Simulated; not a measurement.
BaCu:

```
Ba Cu
1.0
     0.00000    2.98757    2.98757
     2.98757    0.00000    2.98757
     2.98757    2.98757    0.00000
Ba Cu
1 1
Direct
  0.00000 0.00000 0.00000
  0.50000 0.50000 0.50000
```

The cell was built by a generator and needn't be a form met in nature.

Base run:

* Program: an electronic-structure code
* Functional: BLYP
* Potentials or basis: built-in PAW
* Cutoff: 420 eV
* Density cutoff: 1680 eV
* k mesh: 8 × 8 × 8
* Occupations: fermi-dirac, width 0.05 eV
* Spin: no spin polarisation

Its results: band gap on the k mesh none (metal or under the smearing width); pressure 14.0 GPa.

Question: The run is repeated on the same cell with these changes: functional from BLYP to r2SCAN; cutoff from 420 eV to 500 eV; density cutoff from 1680 eV to 2000 eV. What comes out?

Answer: Band gap on the k mesh none (metal or under the smearing width); pressure 10.6 GPa.

Caveats: the PAW data sets come from PBE, with cores solved anew for the run's functional, which leaves a small shift of forces and pressure; the potentials were made for another functional, which shifts forces and pressure (some runs).

Not every run made on this cell is shown here.

Wall times with 2 atoms in the input: BLYP band structure, 3.8 s; r2SCAN band structure, 6.5 s. They ran on 2 threads of Arm Neoverse V2. This isn't a like-for-like benchmark. The hosts were shared with other jobs. The program was a development build.
